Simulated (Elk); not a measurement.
**Eigenvalues along a path: Al (bcc type)**

```
cell (Å)
  -1.6031 1.6031 1.6031
  1.6031 -1.6031 1.6031
  1.6031 1.6031 -1.6031
atom  nuclear charge  fractional position
  1  13.00  0.0000 0.0000 0.0000
```

The cell is a prototype at a set volume, not relaxed; it needn't be the stable phase.

All numbers are PBE results (scalar-relativistic) from Elk 11.2.3 (with local patches), with a Γ-centred 17×17×17 k mesh, Fermi–Dirac smearing of 0.082 eV, R·Kmax = 7.5, lmax = 8, sphere radii Al 2.49 bohr, no spin polarisation. Methods: all-electron APW+lo with Dirac cores.

Elk's basis wasn't converged run by run.

Path points, in fractions of the reciprocal vectors: Γ (0.000, 0.000, 0.000), H (0.500, -0.500, 0.500), N (0.000, 0.000, 0.500), P (0.250, 0.250, 0.250). The distance column jumps between branches of the path. Levels in eV from the Fermi level; bands 4 to 9, counted from the lowest band of the run. The gap is zero.

```
# k(1/Å) point b4 b5 b6 b7 b8 b9
0.000 Γ -11.15 13.28 13.28 13.28 14.74 14.74
0.196 - -11.00 11.87 11.87 13.42 13.86 14.66
0.392 - -10.57 9.90 9.90 12.29 12.42 13.87
0.588 - -9.86 8.05 8.05 10.11 10.89 14.60
0.784 - -8.86 6.41 6.41 8.21 9.42 15.64
0.980 - -7.59 5.02 5.02 6.61 8.07 16.97
1.176 - -6.05 3.89 3.89 5.30 6.89 15.22
1.372 - -4.26 3.00 3.00 4.28 5.93 12.05
1.568 - -2.23 2.37 2.37 3.55 5.15 9.00
1.764 - -0.01 1.99 1.99 3.12 4.33 6.49
1.960 H 1.86 1.86 1.86 2.97 2.97 5.60
2.158 - 0.55 0.90 1.99 3.58 4.57 6.33
2.356 - -0.93 -0.43 2.38 4.27 6.89 8.10
2.554 - -2.15 -1.63 3.02 5.09 9.52 10.30
2.751 - -3.11 -2.59 3.93 6.13 12.43 12.58
2.949 - -3.79 -3.30 5.10 7.42 12.47 13.80
3.147 - -4.20 -3.73 6.53 8.90 10.21 12.69
3.345 N -4.33 -3.87 8.20 8.27 10.08 11.45
3.543 - -5.96 -1.99 8.32 8.41 10.20 11.58
3.741 - -7.52 0.35 8.66 8.83 10.58 11.96
3.939 - -8.82 2.93 9.23 9.52 11.20 12.56
4.137 - -9.83 5.72 10.04 10.47 12.06 13.35
4.335 - -10.56 8.68 11.07 11.60 13.10 14.28
4.533 - -11.00 11.56 12.30 12.72 14.17 15.32
4.731 Γ -11.15 13.28 13.28 13.28 14.74 14.74
4.931 - -11.00 11.93 12.13 12.13 14.93 14.93
5.130 - -10.55 9.85 9.85 10.01 15.40 15.40
5.330 - -9.81 7.51 7.51 8.06 16.12 16.12
5.530 - -8.78 5.36 5.36 6.20 17.05 17.05
5.729 - -7.46 3.47 3.47 4.47 18.06 18.06
5.929 - -5.87 1.85 1.85 2.94 19.21 19.21
6.129 - -4.01 0.50 0.50 1.63 20.51 20.51
6.328 - -1.96 -0.56 -0.56 0.63 21.65 21.65
6.428 P -0.99 -0.99 -0.99 0.39 21.85 21.85
6.528 - -1.35 -1.35 -0.64 0.89 21.62 21.62
6.728 - -1.86 -1.86 -0.97 3.32 19.50 19.81
6.927 - -2.09 -2.09 -1.19 6.15 16.95 16.95
7.127 - -2.05 -2.05 -1.15 9.18 13.94 13.94
7.327 - -1.72 -1.72 -0.83 11.10 11.10 11.32
7.526 - -1.12 -1.12 -0.25 8.52 8.52 9.73
7.726 - -0.25 -0.25 0.54 6.23 6.23 7.84
7.926 - 0.87 0.87 1.40 4.25 4.25 6.29
8.125 H 1.86 1.86 1.86 2.97 2.97 5.60
9.822 P -0.99 -0.99 -0.99 0.39 21.85 21.85
9.920 - -1.63 -1.25 -0.29 0.71 21.49 21.81
10.116 - -2.70 -2.19 1.32 2.15 19.41 19.59
10.312 - -3.50 -3.00 3.19 3.95 16.63 16.77
10.508 - -4.03 -3.56 5.32 5.93 13.59 14.13
10.704 - -4.30 -3.84 7.58 7.79 10.83 11.91
10.802 N -4.33 -3.87 8.20 8.27 10.08 11.45
```

Timing: the Elk run behind this took 11 s of wall time on one thread of Arm Neoverse V1. The command was `OMP_NUM_THREADS=1 elk`. The host was shared, so the time is rough.
